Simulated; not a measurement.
## Is this AlH3 structure stable?

The cell was found from a structure generator's guess, not taken from experiment.

All numbers below come from an electronic-structure code, DFT PBE, scalar-relativistic, plane waves, PAW. Plane waves to 420 eV, a 6×6×8 mesh through Γ for the 8-atom cell and 0.02 eV Gaussian smearing; no spin polarisation.

```
Al H
1.0
     4.71742    0.00000    0.00000
     0.00000    4.71742    0.00000
     0.00000    0.00000    3.42979
Al H
2 6
Direct
  0.50000 0.50000 0.00000
  0.00000 0.00000 0.00000
  0.81177 0.31177 0.00000
  0.68823 0.81177 0.00000
  0.50000 0.50000 0.50000
  0.18823 0.68823 0.00000
  0.31177 0.18823 0.00000
  0.00000 0.00000 0.50000
```

The zero of energy is the elements' standard structures at the same level (H₂ as a molecule); no fitted shifts are applied.

Question: These tests were run: energy against the elements; random kick, then relaxation without symmetry; phonons on a 2×2×2 q mesh; elastic tensor. What do they show?

Answer:

| test | result |
| --- | --- |
| energy against the elements | +0.008 eV/atom |
| random kick, then relaxation without symmetry | returns |
| phonons on a 2×2×2 q mesh | imaginary modes down to 244i cm⁻¹ |
| elastic tensor | least eigenvalue 32 GPa |

It fails one test: phonons on a 2×2×2 q mesh. So it isn't even a local minimum. Undecided within the accuracy: energy against the elements.

With hydrogen, zero-point motion can shift formation energies by some tens of meV/atom. The kick test ran on a coarse mesh. The run for the phonons used a 6×6×8 k mesh. The run for the elastic tensor used a 6×6×8 k mesh.

Wall time of the runs, where recorded: PBE single point (8 atoms), 2.3 s; PBE cell relaxation (3 runs, 8 atoms), 3.4 to 26 s each; PBE elastic-constant run (8 atoms), 2.1 min; PBE phonon run, 4.7 min. They ran on one thread of Arm Neoverse V1. Launch command: `dft run input.yaml --threads 1 --pin off --max-ram 2048MiB --backend cpu --events-out ev --progress --plain --runs-dir out`. This isn't a like-for-like benchmark. The hosts were shared with other jobs. The program was a development build.
